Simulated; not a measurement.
Theory: DFT PBE, scalar-relativistic, plane waves, PAW. All cells share a 420 eV cutoff and Γ-centred k meshes spaced at most about 0.3 Å⁻¹ (2π included). No spin polarisation.

Temperature and zero-point effects are left out.

Two forms of Sn3Se2S were relaxed alike.

A. Space group P-3m1 (No. 164), trigonal, a = 4.238 Å, c = 10.372 Å. Sn on a site of symmetry -3m has 6 Se at 3.02 Å; Sn on a site of symmetry 3m has 3 S at 2.94 Å and 3 Se at 3.02 Å; Se is surrounded by 6 Sn at 3.02 Å; S is surrounded by 6 Sn at 2.94 Å.

B. Space group Cmcm (No. 63), orthorhombic, a = 12.708 Å, b = 11.977 Å, c = 4.239 Å. Sn on a site of symmetry m has 1 Se at 2.73 Å, 2 S at 2.96 Å and 2 Se at 3.03 Å; around Sn on a site of symmetry m2m lie 1 S at 2.60 Å and 4 Se at 3.03 Å; Se is surrounded by 1 Sn at 2.73 Å and 4 Sn at 3.03 Å; S is surrounded by 1 Sn at 2.60 Å and 4 Sn at 2.96 Å.

Task: Which would you expect to be lower, and how large is the difference?

Result: B is lower, by 3 meV/atom. A has Se and S ordered on rock salt sites, space group P-3m1 (No. 164), 26.9 Å³/atom and a gap of 0.41 eV on its mesh; B has space group Cmcm (No. 63), 26.9 Å³/atom and a gap of 0.46 eV. Counting S or Se atoms around Sn (for each partner element, those within 1.25 times its shortest distance or 1.15 times the sum of covalent radii, where it is the nearest in units of that sum or under 1.3), A has Sn 6 and B has Sn 5. Both come from invented guesses.

Weakly bound directions are ill-defined at this level, which has no dispersion term (Cmcm), and this can change margins and order among such cells. Kohn–Sham gaps at this level usually fall short of measured ones. Cells relaxed within their symmetry can be saddle points.
